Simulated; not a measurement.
# Calculated electric field gradients for NaTi2P3O12

The cell is a COD entry, its atoms then relaxed with PBE in this cell.

Space group R-3c:H (No. 167); a = 8.4854, c = 21.7994 Å, γ = 120.00°.

| site | Wyckoff | site symmetry | x | y | z |
| --- | --- | --- | --- | --- | --- |
| Na | 6b | -3. | 0.0000 | 0.0000 | 0.5000 |
| Ti | 12c | 3. | 0.0000 | 0.0000 | 0.6436 |
| P | 18e | .2 | 0.9544 | 0.3333 | 0.0833 |
| O13 | 36f | 1 | 0.8565 | 0.4957 | 0.9191 |
| O25 | 36f | 1 | 0.8445 | 0.3160 | 0.0250 |

One atom of each set is listed; the run and its k-mesh use a cell of 36 atoms with edges of 8.76, 8.76, 8.76 Å.

All values are calculated (DFT, r2SCAN, plane waves and PAW, scalar-relativistic, 500 eV cutoff, Γ-centred 4×4×4 k-points, Fermi–Dirac smearing 0.02 eV), not measured.

V_zz is the principal component of the electric field gradient with the largest magnitude, η = (V_xx − V_yy)/V_zz and C_Q = eQV_zz/h. ν_Q = 3|C_Q|/[2I(2I − 1)].

²³Na: I = 3/2, Q = 104.0 mb; Ti-49: I = 7/2, Q = 247.0 mb; 17O: I = 5/2, Q = -25.58 mb. Quadrupole moments are those of Pyykkö's year-2017 table.

Problem. Give the quadrupolar parameters of the distinct sites.

Solution. 

```tsv
site	atoms	first shell	C_Q (MHz)	η	ν_Q (MHz)
Na	2	6 O at 2.40 Å	-2.97	0.00	1.48
Ti	4	6 O at 1.90–1.97 Å	-2.79	0.00	0.199
O13	12	1 P at 1.53 Å, 1 Ti at 1.97 Å, angle 142°; also 1 Na at 2.40 Å	-5.83	0.24	0.875
O25	12	1 P at 1.54 Å, 1 Ti at 1.90 Å, angle 156°	-6.01	0.09	0.901
```

An axis of threefold or higher order runs through Na and Ti, so V_zz lies along it and η is zero. At O13 and O25 V_zz points along the shorter of its two bonds, to P (within 6°) in each case.

P has no stable isotope with a ground-state quadrupole moment in the table, so these sites are left out.

The largest force is 0.5 eV/Å, so the atoms aren't at the calculated equilibrium and relaxing them would move these values.

The run took 2.9 min of wall time (2.9 min of CPU time) and 2.4 GiB at its peak, on 1 thread of Intel Xeon Platinum 8375C CPU @ 2.90GHz (Ice Lake) (x86_64; 48 cores open to the job, memory cap 3.0 GiB, no GPU), a shared host with a load of 0.4 a core.
